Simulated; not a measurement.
## Structure optimisation: arsenic, hcp

These are results of an electronic-structure code, DFT, LDA (PW92), plane waves (420 eV) with PAW, scalar-relativistic, not measurements. The PAW files were generated under PBE, with cores re-solved for the functional.

k-point mesh 12×12×7, Fermi-Dirac smearing 0.1 eV, no spin polarisation. Cell and atoms relax.

Starting structure:

```yaml
crystal:
  lattice:
    - [2.9579811701, 0.0, 0.0]
    - [-1.478990585, 2.5616868372, 0.0]
    - [0.0, 0.0, 4.8303832507]
  atoms:
    - { symbol: As, position: [0.3333333333, 0.6666666667, 0.25] }
    - { symbol: As, position: [0.6666666667, 0.3333333333, 0.75] }
hamiltonian:
  xc: lda
  pseudopotentials:
    kind: paw
    paw:
      As: "pseudopotentials/As.paw"
basis:
  ecutwfc: 420
  fft_grid_basis: typed
kpoints:
  mp_grid: { grid: [12, 12, 7], shift: [0, 0, 0] }
magnetization:
  spin_polarized: false
scf:
  occupations: { method: fermi_dirac, width: 0.1 }
relax:
  max_steps: 60
  f_tol: 0.01
  cell: {}
```

What cell does the relaxation end in?

P6_3/mmc with a = 3.014 Å, c = 4.597 Å (c/a = 1.525); 18.08 Å³ per atom against 18.30 at the start (-1.2 %).

How much energy does the relaxation gain?

7.9 meV per atom.

Path of the relaxation (the plane waves are chosen anew near the end, which can shift the energy a little):

```json
{"step": "0", "E − E(final) (meV/atom)": "7.89", "V (Å³/atom)": "18.301", "P (GPa)": "-1.01", "max force (eV/Å)": "0.000"}
{"step": "1", "E − E(final) (meV/atom)": "7.03", "V (Å³/atom)": "17.917", "P (GPa)": "0.96", "max force (eV/Å)": "0.000"}
{"step": "2", "E − E(final) (meV/atom)": "6.10", "V (Å³/atom)": "18.021", "P (GPa)": "0.37", "max force (eV/Å)": "0.000"}
{"step": "3", "E − E(final) (meV/atom)": "1.71", "V (Å³/atom)": "18.403", "P (GPa)": "-1.61", "max force (eV/Å)": "0.000"}
{"step": "4", "E − E(final) (meV/atom)": "0.61", "V (Å³/atom)": "18.195", "P (GPa)": "-0.62", "max force (eV/Å)": "0.000"}
{"step": "5", "E − E(final) (meV/atom)": "0.00", "V (Å³/atom)": "18.065", "P (GPa)": "0.11", "max force (eV/Å)": "0.000"}
{"step": "6", "E − E(final) (meV/atom)": "-0.02", "V (Å³/atom)": "18.084", "P (GPa)": "0.00", "max force (eV/Å)": "0.000"}
{"step": "7", "E − E(final) (meV/atom)": "0.00", "V (Å³/atom)": "18.084", "P (GPa)": "0.01", "max force (eV/Å)": "0.000"}
```

The run behind this (2 atoms in its input) took 8.8 s (wall time) on 2 threads (processor not recorded). The program was a development build.
